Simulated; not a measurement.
# Aluminium, omega (AlB2-type) under LDA: from relaxation to bulk modulus

Aim: take aluminium in the omega (AlB2-type) structure, relax it, solve it on a dense k-mesh, then scale the cell to 7 volumes from 88 to 112 % of the relaxed one and try a fit of the equation of state. Spin polarisation is left out. The k-meshes are 8×8×11 for the relaxation; 11×11×15 for the dense run; 9×9×13 for the volumes.

Method: DFT LDA (PW92), plane waves (420 eV) with PAW, scalar-relativistic; PBE-made PAW files.

## Step 1: The starting structure

It takes space group P6/mmm (No. 191, hexagonal). Conventional cell: a = 4.544 Å, b = 4.544 Å, c = 2.785 Å, α = 90.00°, β = 90.00°, γ = 120.00°. Al (site symmetry 6/mmm) is surrounded by 14 Al at 2.79 to 2.97 Å. Al (site symmetry -6m2) is surrounded by 11 Al at 2.62 to 2.97 Å.

Coordinates:

```cif
data_structure
_symmetry_space_group_name_H-M 'P6/mmm'
_symmetry_Int_Tables_number 191
_cell_length_a 4.5439
_cell_length_b 4.5439
_cell_length_c 2.7854
_cell_angle_alpha 90.000
_cell_angle_beta 90.000
_cell_angle_gamma 120.000
_cell_volume 49.81
loop_
_atom_site_label
_atom_site_type_symbol
_atom_site_symmetry_multiplicity
_atom_site_Wyckoff_symbol
_atom_site_fract_x
_atom_site_fract_y
_atom_site_fract_z
_atom_site_occupancy
Al1 Al 1 a 0.00000 0.00000 0.00000 1
Al2 Al 2 d 0.33333 0.66667 0.50000 1
```

## Step 2: Geometry optimisation

Contents of input.yaml:

```yaml
crystal:
  lattice:
    - [4.5439481664, 0.0, 0.0]
    - [-2.2719740832, 3.9351745456, 0.0]
    - [0.0, 0.0, 2.785440226]
  atoms:
    - { symbol: Al, position: [0.0, 0.0, 0.0] }
    - { symbol: Al, position: [0.3333333333, 0.6666666667, 0.5] }
    - { symbol: Al, position: [0.6666666667, 0.3333333333, 0.5] }
hamiltonian:
  xc: lda
  pseudopotentials:
    kind: paw
    paw:
      Al: "pseudopotentials/Al.paw"
basis:
  ecutwfc: 420
  fft_grid_basis: typed
kpoints:
  mp_grid: { grid: [8, 8, 11], shift: [0, 0, 0] }
magnetization:
  spin_polarized: false
scf:
  occupations: { method: fermi_dirac, width: 0.1 }
relax:
  max_steps: 60
  f_tol: 0.01
  cell: {}
```

What it wrote, shortened:

```text
Warning: <dir> the record states the generating functional pbe (its physics header spells it `PBE`), which answers neither for hamiltonian.xc's functional nor for the lda family's — results may be inconsistent (PPs are generated against a specific XC)
Warning: RAYON_NUM_THREADS=2 ignored (pool sized by the plan → 2); use --threads N
[...]
Pseudopotentials: kind: paw
Pseudopotential: Al, paw, valence charge 3, recommended cutoff 420 eV (normal), <dir>
Functional definition: SPW92
[...]
Crystal: 3 atoms, lattice volume = 49.807 Å³
Basis set: ecut = 420 eV, 963 PW (Γ)
Bands: 9, of which v1, the nominal top of the filled ones, is band 5 counted from 1 (4 counted from 0)
Symmetry: 24 space group operations
Space group: P6/mmm (ITA 191), of the structure as read, at distance tolerance 3.7e-5 Å
k-points: 60 of 704
[...]
SCF iter   1: F=—  HF=-1538.282163 eV  |F-HF|=—  |Δ(HF+E_count)|=         —  Δρ=3.37e-3  dr2=5.60e-3  ethr=1.77e-3  ⟨swp⟩=5.7  Hψ=4287  notcnv=0
[...]
relax step   1: F+E_penalty+E_count = -1538.28002625 eV  Δ(F+E_penalty+E_count) = +0.000e0 eV  max|allowed force component| = 2.313e-18 eV/Å  Δτ_max = 0.0000 Å  P = -0.565 GPa  Ω = 49.807 Å³  (6 SCF iters, dr2 threshold 1.00e-7 eV, accepted)
[...]
relax step   4: F+E_penalty+E_count = -1538.28132845 eV  Δ(F+E_penalty+E_count) = -4.873e-5 eV  max|allowed force component| = 1.773e-17 eV/Å  Δτ_max = 0.0000 Å  P = -0.001 GPa  Ω = 49.441 Å³  energy of the carried Pulay correction = +1.086e-4 eV  (4 SCF iters, dr2 threshold 8.42e-8 eV, accepted)
[...]
relax step   5: F+E_penalty+E_count = -1538.28124086 eV  Δ(F+E_penalty+E_count) = +8.759e-5 eV  max|allowed force component| = 2.005e-17 eV/Å  Δτ_max = 0.0000 Å  P = -0.004 GPa  Ω = 49.441 Å³  stress off target by 8.86e-3 GPa  SCF on the basis re-selected at this cell (its energy is not [...]
SCF converged after 4 iterations
Free energy (F): -1538.281241 eV
[...]
E sigma→0 (E₀):  -1538.256877 eV
Entropy (-TS):   -0.048727 eV (-16.242 meV/atom)
Fermi energy:    7.752162 eV
[...]
--- Forces (eV/Å), atoms counted from 1 ---
  atom   1  Al     0.00000000     0.00000000     0.00000000
  atom   2  Al     0.00000000     0.00000000     0.00000000
  atom   3  Al    -0.00000000    -0.00000000     0.00000000
[...]
--- Stress (GPa, compression-positive) ---
       -0.002188       0.000000       0.000000
        0.000000      -0.002188       0.000000
        0.000000       0.000000      -0.008857
  P = ⅓ Tr σ = -0.0044 GPa (-0.044 kbar)
--- Relaxed structure (4 steps of the walk, 4 accepted, 1 SCFs on fresh bases) ---
  F+E_penalty+E_count = -1538.28124086 eV   max|allowed force component| = 2.005e-17 eV/Å   (the final SCF, on the basis selected at the relaxed cell)
  cell:  # Å, volume = 49.4415 Å³
    - [4.5188008141855125, 0.0, 0.0]
    - [-2.2594004070927562, 3.913396299726459, 0.0]
    - [0.0, 0.0, 2.7958519765154994]
  atoms:
    - { symbol: Al, position: [-2.3420456144500804e-34, -1.3051042909359015e-34, 0.0] }
    - { symbol: Al, position: [0.3333333333333333, 0.6666666666666666, 0.5] }
    - { symbol: Al, position: [0.6666666666666666, 0.3333333333333333, 0.5] }
```

Run time: 3 s. Hardware: 2 threads of an Arm CPU, shared host; peak memory 0.31 GiB.

The walk, from the log:

```tsv
step	energy change (meV/atom)	largest force (eV/Å)	pressure (GPa)	volume (Å³/atom)
1	0.00	0.0000	-0.56	16.602
2	-0.36	0.0000	0.03	16.469
3	-0.42	0.0000	0.05	16.466
4	-0.43	0.0000	0.00	16.480
5	-0.40	0.0000	0.00	16.480
```

Steps that repeat a cell are solved on a basis chosen anew, so their changes of energy are no gain of the relaxation.

The cell of the run, before and after:

|  | before | after | change |
| --- | --- | --- | --- |
| a (Å) | 4.544 | 4.519 | -0.6 % |
| b (Å) | 4.544 | 4.519 | -0.6 % |
| c (Å) | 2.785 | 2.796 | +0.4 % |
| volume (Å³/atom) | 16.602 | 16.480 | -0.7 % |
| shortest distance (Å) | 2.623 | 2.609 | -0.6 % |
| space group (spins left aside) | P6/mmm | P6/mmm | same |

## Step 3: The energy on a finer k-mesh

Contents of input.yaml:

```yaml
crystal:
  lattice:
    - [4.5188008142, 0.0, 0.0]
    - [-2.2594004071, 3.9133962997, 0.0]
    - [0.0, 0.0, 2.7958519765]
  atoms:
    - { symbol: Al, position: [1.0, 1.0, 0.0] }
    - { symbol: Al, position: [0.3333333333, 0.6666666667, 0.5] }
    - { symbol: Al, position: [0.6666666667, 0.3333333333, 0.5] }
hamiltonian:
  xc: lda
  pseudopotentials:
    kind: paw
    paw:
      Al: "pseudopotentials/Al.paw"
basis:
  ecutwfc: 420
  fft_grid_basis: typed
kpoints:
  mp_grid: { grid: [11, 11, 15], shift: [0, 0, 0] }
magnetization:
  spin_polarized: false
scf:
  occupations: { method: fermi_dirac, width: 0.1 }
```

What it wrote, shortened:

```text
Warning: <dir> the record states the generating functional pbe (its physics header spells it `PBE`), which answers neither for hamiltonian.xc's functional nor for the lda family's — results may be inconsistent (PPs are generated against a specific XC)
Warning: RAYON_NUM_THREADS=2 ignored (pool sized by the plan → 2); use --threads N
[...]
Pseudopotentials: kind: paw
Pseudopotential: Al, paw, valence charge 3, recommended cutoff 420 eV (normal), <dir>
Functional definition: SPW92
[...]
Crystal: 3 atoms, lattice volume = 49.441 Å³
Basis set: ecut = 420 eV, 951 PW (Γ)
Bands: 9, of which v1, the nominal top of the filled ones, is band 5 counted from 1 (4 counted from 0)
Symmetry: 24 space group operations
Space group: P6/mmm (ITA 191), of the structure as read, at distance tolerance 3.7e-5 Å
k-points: 128 of 1815
[...]
SCF iter   1: F=—  HF=-1538.300193 eV  |F-HF|=—  |Δ(HF+E_count)|=         —  Δρ=3.35e-3  dr2=5.39e-3  ethr=1.77e-3  ⟨swp⟩=5.9  Hψ=9381  notcnv=0
[...]
SCF iter   7: F=-1538.298130 eV  HF=-1538.298130 eV  |F-HF|=1.75e-9  |Δ(HF+E_count)|=   4.15e-8  Δρ=1.20e-6  dr2=2.18e-9  ethr=1.11e-9  ⟨swp⟩=1.9  Hψ=2065  notcnv=0
[...]
SCF converged after 7 iterations
Free energy (F): -1538.298130 eV
[...]
E sigma→0 (E₀):  -1538.277973 eV
Entropy (-TS):   -0.040315 eV (-13.438 meV/atom)
Fermi energy:    7.711677 eV
[...]
```

Run time: 1.4 s. Hardware: 2 threads of an Arm CPU, shared host; peak memory 0.31 GiB.

## Step 4: The cell scaled to 88 % of its volume

Edit input.yaml of step 3 so:

```diff
@@ -2,5 +2,5 @@
   lattice:
-    - [4.5188008142, 0.0, 0.0]
-    - [-2.2594004071, 3.9133962997, 0.0]
-    - [0.0, 0.0, 2.7958519765]
+    - [4.3302943902, 0.0, 0.0]
+    - [-2.1651471951, 3.7501449478, 0.0]
+    - [0.0, 0.0, 2.6792201355]
   atoms:
@@ -19,3 +19,3 @@
 kpoints:
-  mp_grid: { grid: [11, 11, 15], shift: [0, 0, 0] }
+  mp_grid: { grid: [9, 9, 13], shift: [0, 0, 0] }
 magnetization:
@@ -24 +24,4 @@
   occupations: { method: fermi_dirac, width: 0.1 }
+  lower_state_search: "off"
+output:
+  stress: true
```

What it wrote, shortened:

```text
Warning: <dir> the record states the generating functional pbe (its physics header spells it `PBE`), which answers neither for hamiltonian.xc's functional nor for the lda family's — results may be inconsistent (PPs are generated against a specific XC)
Warning: RAYON_NUM_THREADS=2 ignored (pool sized by the plan → 2); use --threads N
[...]
Pseudopotentials: kind: paw
Pseudopotential: Al, paw, valence charge 3, recommended cutoff 420 eV (normal), <dir>
Functional definition: SPW92
[...]
Crystal: 3 atoms, lattice volume = 43.508 Å³
Basis set: ecut = 420 eV, 903 PW (Γ)
Bands: 9, of which v1, the nominal top of the filled ones, is band 5 counted from 1 (4 counted from 0)
Symmetry: 24 space group operations
Space group: P6/mmm (ITA 191), of the structure as read, at distance tolerance 3.5e-5 Å
k-points: 84 of 1053
[...]
SCF iter   1: F=—  HF=-1538.083305 eV  |F-HF|=—  |Δ(HF+E_count)|=         —  Δρ=3.75e-3  dr2=5.99e-3  ethr=1.77e-3  ⟨swp⟩=6.1  Hψ=6256  notcnv=0
[...]
SCF iter   6: F=-1538.080873 eV  HF=-1538.080873 eV  |F-HF|=3.34e-9  |Δ(HF+E_count)|=  8.62e-10  Δρ=1.78e-6  dr2=4.07e-9  ethr=7.63e-11  ⟨swp⟩=1.5  Hψ=2268  notcnv=0
[...]
SCF converged after 6 iterations
Free energy (F): -1538.080873 eV
[...]
E sigma→0 (E₀):  -1538.060976 eV
Entropy (-TS):   -0.039793 eV (-13.264 meV/atom)
Fermi energy:    9.142300 eV
[...]
--- Stress (GPa, compression-positive) ---
       13.693895       0.000000       0.000000
        0.000000      13.693895       0.000000
        0.000000       0.000000       9.350382
  P = ⅓ Tr σ = 12.2461 GPa (122.461 kbar)
```

It took 0.95 s on 2 threads of an Arm CPU, shared host; peak memory 0.29 GiB.

## Step 5: The cell scaled to 92 % of its volume

Edit input.yaml of step 4 so:

```diff
@@ -2,5 +2,5 @@
   lattice:
-    - [4.3302943902, 0.0, 0.0]
-    - [-2.1651471951, 3.7501449478, 0.0]
-    - [0.0, 0.0, 2.6792201355]
+    - [4.3949351798, 0.0, 0.0]
+    - [-2.1974675899, 3.8061255137, 0.0]
+    - [0.0, 0.0, 2.7192143921]
   atoms:
@@ -27 +27,5 @@
   stress: true
+  write_density: true
+  write_potential: true
+  elf: true
+  volumetric_format: npy
```

What it wrote:

```text
Warning: <dir> the record states the generating functional pbe (its physics header spells it `PBE`), which answers neither for hamiltonian.xc's functional nor for the lda family's — results may be inconsistent (PPs are generated against a specific XC)
Warning: RAYON_NUM_THREADS=2 ignored (pool sized by the plan → 2); use --threads N
Engine: dft, aarch64-unknown-linux-gnu
Pseudopotentials: kind: paw
Pseudopotential: Al, paw, valence charge 3, recommended cutoff 420 eV (normal), <dir>
Functional definition: SPW92
  exchange = slater_x
  correlation = pw_c
Crystal: 3 atoms, lattice volume = 45.486 Å³
Basis set: ecut = 420 eV, 915 PW (Γ)
Bands: 9, of which v1, the nominal top of the filled ones, is band 5 counted from 1 (4 counted from 0)
Symmetry: 24 space group operations
Space group: P6/mmm (ITA 191), of the structure as read, at distance tolerance 3.6e-5 Å
k-points: 84 of 1053
Non-local potential: Al, projectors of the file, l = 0: 2, l = 1: 2, l = 2: 1
PAW form: soft (Blöchl's): semilocal exchange-correlation on the pseudo side does not see the compensation charge
PAW frozen core: Al, regenerated for the run's functional, and the local potential with it (the file was generated under x = pbe(κ = 0.804, μ = 0.2195149727645171), c = pbe(β = 0.06672455060314922))
PAW one-centre angular grid: Al, 110 points (default); XC on 64 Gauss nodes
Initial density: superposition of atomic densities (neutral atoms: chi_scale 0, normalization atom), corrected by the library's trained network
Initial wavefunctions: pseudopotential atomic-orbital guess
Functional: x = slater, c = lda
SCF iter   1: F=—  HF=-1538.202090 eV  |F-HF|=—  |Δ(HF+E_count)|=         —  Δρ=3.57e-3  dr2=5.63e-3  ethr=1.77e-3  ⟨swp⟩=5.7  Hψ=6144  notcnv=0
preconditioner: auto → none  [metal: Δε(μ)=0.015 eV  Ē_g=8.247 eV  σ=0.100 eV  W_gap=0.04  n_scr=6 (ndim 8)  ℏωp=16.5 eV  f_vac=0.000  D(μ)=1.26/eV (n_scr^D=6)  sad-step TF]
SCF iter   2: F=—  HF=-1538.200634 eV  |F-HF|=—  |Δ(HF+E_count)|=   1.46e-3  Δρ=2.17e-3  dr2=2.16e-3  ethr=6.26e-5  ⟨swp⟩=1.0  Hψ=1433  notcnv=0
SCF iter   3: F=—  HF=-1538.199817 eV  |F-HF|=—  |Δ(HF+E_count)|=   8.17e-4  Δρ=1.34e-4  dr2=8.78e-6  ethr=2.40e-5  ⟨swp⟩=2.0  Hψ=1079  notcnv=0
SCF iter   4: F=—  HF=-1538.199811 eV  |F-HF|=—  |Δ(HF+E_count)|=   5.91e-6  Δρ=5.01e-5  dr2=3.18e-6  ethr=9.75e-8  ⟨swp⟩=2.2  Hψ=1114  notcnv=0
SCF iter   5: F=—  HF=-1538.199810 eV  |F-HF|=—  |Δ(HF+E_count)|=   1.10e-6  Δρ=1.06e-5  dr2=1.06e-7  ethr=3.54e-8  ⟨swp⟩=2.4  Hψ=1094  notcnv=0
SCF iter   6: F=-1538.199810 eV  HF=-1538.199810 eV  |F-HF|=1.20e-9  |Δ(HF+E_count)|=   3.80e-8  Δρ=1.74e-6  dr2=2.19e-9  ethr=1.11e-9  ⟨swp⟩=8.0  Hψ=4659  notcnv=0
SCF 1 converged in 6 iterations: F = -1538.199810 eV  dr2 = 2.19e-9
SCF converged after 6 iterations
Free energy (F): -1538.199810 eV
Harris-Foulkes:  -1538.199810 eV  (|F-HF|=1.20e-9)
Internal energy: -1538.157763 eV  (E = F + TS)
E sigma→0 (E₀):  -1538.178786 eV
Entropy (-TS):   -0.042047 eV (-14.016 meV/atom)
Fermi energy:    8.635678 eV
--- Per-component energies (eV) ---
  E_band       = 36.068623
  E_kinetic    = 72.619811
  E_local      = 31.110621  (includes V_loc(G=0)·N_el)
  E_nonlocal   = 34.158765
  E_hartree    = 0.376797
  E_xc         = -119.803341
  E_vxc        = -90.091111  (∫ρ·V_xc dr)
  E_paw        = -1330.347317  (= ΣΔE_a)
  E_vpaw       = -12.483039  (= ΣTr[D̂ρ^β])
  E_aug_tail   = -0.000012  (compensation charges beyond the density's cutoff)
  E_ewald      = -226.440236
  E_core_change = 0.167150  (= ΣΔE_core)
  E_smearing   = -0.042047  (= −TS)
  E_closure    = 0.000000  (closes the sum)
  Σ components = -1538.199810   (vs F -1538.199810, Δ=0.00e0)
--- Stress (GPa, compression-positive) ---
        8.483546       0.000000       0.000000
        0.000000       8.483546       0.000000
        0.000000       0.000000       4.655654
  P = ⅓ Tr σ = 7.2076 GPa (72.076 kbar)
--- Band table (eV; the first three rows and the last of 84) ---
  k-point 0: bands = ["-3.0572", "6.3507", "6.3507", "6.4370", "6.4370", "7.6166", "7.7454", "15.4522", "16.2933"]
  k-point 1: bands = ["-2.9393", "6.4575", "6.4575", "6.5457", "6.5457", "7.7150", "7.8555", "13.2354", "18.6417"]
  k-point 2: bands = ["-2.5865", "6.7775", "6.7775", "6.8720", "6.8720", "7.9687", "8.1812", "10.8756", "19.5341"]
  k-point 83: bands = ["4.1337", "4.3874", "4.3874", "5.8341", "5.8341", "6.1548", "12.7785", "13.8974", "13.8974"]
```

It took 1.4 s on 2 threads of an Arm CPU, shared host; peak memory 0.3 GiB.

Density in a lattice plane of the grid's cell (edges 4.39 and 4.39 Å, at 0.500 of the third edge), which holds Al.

Values in e/Å³, 12 rows by 12 columns:
```
0.22 0.20 0.20 0.21 0.25 0.27 0.27 0.25 0.21 0.20 0.20 0.22
0.20 0.20 0.21 0.23 0.20 0.18 0.21 0.23 0.21 0.20 0.20 0.20
0.20 0.21 0.23 0.16 0.09 0.09 0.16 0.23 0.21 0.20 0.20 0.20
0.22 0.25 0.20 0.09 0.07 0.09 0.21 0.25 0.22 0.21 0.21 0.21
0.26 0.27 0.18 0.09 0.09 0.17 0.27 0.26 0.25 0.23 0.23 0.25
0.28 0.27 0.21 0.16 0.21 0.27 0.28 0.27 0.21 0.16 0.21 0.27
0.26 0.25 0.23 0.23 0.25 0.26 0.27 0.17 0.09 0.09 0.18 0.27
0.22 0.21 0.21 0.21 0.22 0.25 0.21 0.09 0.07 0.09 0.20 0.25
0.20 0.20 0.20 0.20 0.21 0.23 0.16 0.09 0.09 0.16 0.23 0.21
0.20 0.20 0.20 0.20 0.21 0.23 0.21 0.18 0.20 0.23 0.21 0.20
0.22 0.22 0.20 0.20 0.21 0.25 0.27 0.27 0.25 0.21 0.20 0.20
0.23 0.22 0.20 0.20 0.22 0.26 0.28 0.26 0.22 0.20 0.20 0.22
```
Columns run along the first of these edges and rows up along the second, over one cell in 12 and 12 even steps from the bottom left corner. Atoms in the plane (fractional): Al at (0.33, 0.67), Al at (0.67, 0.33).

ELF in the same plane.

Ten even steps from ' ' (0.03) to '@' (0.76):
```
######********##%%@@@@@@@@@@%%%%##********######
##**********####%%%%%%%%%%%%%%####********######
**********######**++====++########**************
******######++--..    ..--++######**************
****######++::          ..++######**************
####%%##++::    ::..    --**%%%%####************
%%%%%%##==    ..::..  ..++%%%%%%%%##############
@@@@@@**--          ..++%%@@@@%%%%%%########%%%%
@@@@@@**--        ::**%%@@@@@@@@%%****++**##%%@@
@@@@@@##==::..::==##@@@@@@@@@@##==::..::==##@@@@
@@@@%%##**++****%%@@@@@@@@%%**::        --**@@@@
@@%%%%########%%%%%%@@@@%%++..          --**@@@@
%%##############%%%%%%%%++..  ..::..    ==##%%%%
##************####%%%%**--    ..::    ::++##%%##
****************######++..          ::++######**
****************######++--..    ..--++######****
****************########++====++**######********
########********####%%%%%%%%%%%%%%####**********
########********##%%%%@@@@@@@@@@%%##********####
######********####%%@@@@@@@@@@%%####********####
```
Columns run along the first of these edges and rows up along the second, over one cell in 24 and 20 even steps from the bottom left corner. Atoms in the plane (fractional): Al at (0.33, 0.67), Al at (0.67, 0.33).

Both are smooth fields of the valence electrons: close to the nuclei they are not physical.

The highest ELF values outside the cores: 0.76 on the Al–Al line, 1.3 Å from Al; 0.58 in the shell around Al, 1.0 Å from Al.

## Step 6: The cell scaled to 96 % of its volume

Edit input.yaml of step 5 so:

```diff
@@ -2,5 +2,5 @@
   lattice:
-    - [4.3949351798, 0.0, 0.0]
-    - [-2.1974675899, 3.8061255137, 0.0]
-    - [0.0, 0.0, 2.7192143921]
+    - [4.4577284518, 0.0, 0.0]
+    - [-2.2288642259, 3.8605060824, 0.0]
+    - [0.0, 0.0, 2.758065561]
   atoms:
@@ -27,5 +27 @@
   stress: true
-  write_density: true
-  write_potential: true
-  elf: true
-  volumetric_format: npy
```

What it wrote, shortened:

```text
Warning: <dir> the record states the generating functional pbe (its physics header spells it `PBE`), which answers neither for hamiltonian.xc's functional nor for the lda family's — results may be inconsistent (PPs are generated against a specific XC)
Warning: RAYON_NUM_THREADS=2 ignored (pool sized by the plan → 2); use --threads N
[...]
Pseudopotentials: kind: paw
Pseudopotential: Al, paw, valence charge 3, recommended cutoff 420 eV (normal), <dir>
Functional definition: SPW92
[...]
Crystal: 3 atoms, lattice volume = 47.464 Å³
Basis set: ecut = 420 eV, 939 PW (Γ)
Bands: 9, of which v1, the nominal top of the filled ones, is band 5 counted from 1 (4 counted from 0)
Symmetry: 24 space group operations
Space group: P6/mmm (ITA 191), of the structure as read, at distance tolerance 3.6e-5 Å
k-points: 84 of 1053
[...]
SCF iter   1: F=—  HF=-1538.265036 eV  |F-HF|=—  |Δ(HF+E_count)|=         —  Δρ=3.43e-3  dr2=5.37e-3  ethr=1.77e-3  ⟨swp⟩=5.7  Hψ=6083  notcnv=0
[...]
SCF iter   6: F=-1538.262898 eV  HF=-1538.262898 eV  |F-HF|=1.29e-9  |Δ(HF+E_count)|=   7.96e-9  Δρ=1.59e-6  dr2=2.22e-9  ethr=3.27e-10  ⟨swp⟩=2.0  Hψ=2541  notcnv=0
[...]
SCF converged after 6 iterations
Free energy (F): -1538.262898 eV
[...]
E sigma→0 (E₀):  -1538.240745 eV
Entropy (-TS):   -0.044306 eV (-14.769 meV/atom)
Fermi energy:    8.164932 eV
[...]
--- Stress (GPa, compression-positive) ---
        4.281211       0.000000      -0.000000
        0.000000       4.281211       0.000000
       -0.000000       0.000000       0.920308
  P = ⅓ Tr σ = 3.1609 GPa (31.609 kbar)
```

It took 1 s on 2 threads of an Arm CPU, shared host; peak memory 0.3 GiB.

## Step 7: The cell scaled to 100 % of its volume

Edit input.yaml of step 6 so:

```diff
@@ -2,5 +2,5 @@
   lattice:
-    - [4.4577284518, 0.0, 0.0]
-    - [-2.2288642259, 3.8605060824, 0.0]
-    - [0.0, 0.0, 2.758065561]
+    - [4.5188008142, 0.0, 0.0]
+    - [-2.2594004071, 3.9133962997, 0.0]
+    - [0.0, 0.0, 2.7958519765]
   atoms:
@@ -27 +27,5 @@
   stress: true
+  write_density: true
+  write_potential: true
+  elf: true
+  volumetric_format: npy
```

What it wrote, shortened:

```text
Warning: <dir> the record states the generating functional pbe (its physics header spells it `PBE`), which answers neither for hamiltonian.xc's functional nor for the lda family's — results may be inconsistent (PPs are generated against a specific XC)
Warning: RAYON_NUM_THREADS=2 ignored (pool sized by the plan → 2); use --threads N
[...]
Pseudopotentials: kind: paw
Pseudopotential: Al, paw, valence charge 3, recommended cutoff 420 eV (normal), <dir>
Functional definition: SPW92
[...]
Crystal: 3 atoms, lattice volume = 49.441 Å³
Basis set: ecut = 420 eV, 951 PW (Γ)
Bands: 9, of which v1, the nominal top of the filled ones, is band 5 counted from 1 (4 counted from 0)
Symmetry: 24 space group operations
Space group: P6/mmm (ITA 191), of the structure as read, at distance tolerance 3.7e-5 Å
k-points: 84 of 1053
[...]
SCF iter   1: F=—  HF=-1538.283127 eV  |F-HF|=—  |Δ(HF+E_count)|=         —  Δρ=3.33e-3  dr2=5.27e-3  ethr=1.77e-3  ⟨swp⟩=5.8  Hψ=6145  notcnv=0
[...]
SCF iter   6: F=-1538.281122 eV  HF=-1538.281122 eV  |F-HF|=9.65e-10  |Δ(HF+E_count)|=  8.24e-10  Δρ=1.49e-6  dr2=1.88e-9  ethr=2.32e-10  ⟨swp⟩=4.9  Hψ=3836  notcnv=0
[...]
SCF converged after 6 iterations
Free energy (F): -1538.281122 eV
[...]
E sigma→0 (E₀):  -1538.257828 eV
Entropy (-TS):   -0.046589 eV (-15.530 meV/atom)
Fermi energy:    7.726800 eV
[...]
--- Stress (GPa, compression-positive) ---
        0.875162       0.000000      -0.000000
        0.000000       0.875162       0.000000
       -0.000000       0.000000      -2.026758
  P = ⅓ Tr σ = -0.0921 GPa (-0.921 kbar)
--- Band table (eV; the first three rows and the last of 84) ---
  k-point 0: bands = ["-3.3636", "5.6590", "5.6590", "5.7528", "5.7528", "6.5359", "6.6528", "14.1083", "15.0359"]
[...]
```

Wall time 1.4 s (2 threads of an Arm CPU, shared host); peak memory 0.31 GiB.

(Continued in part 2 of 2.)
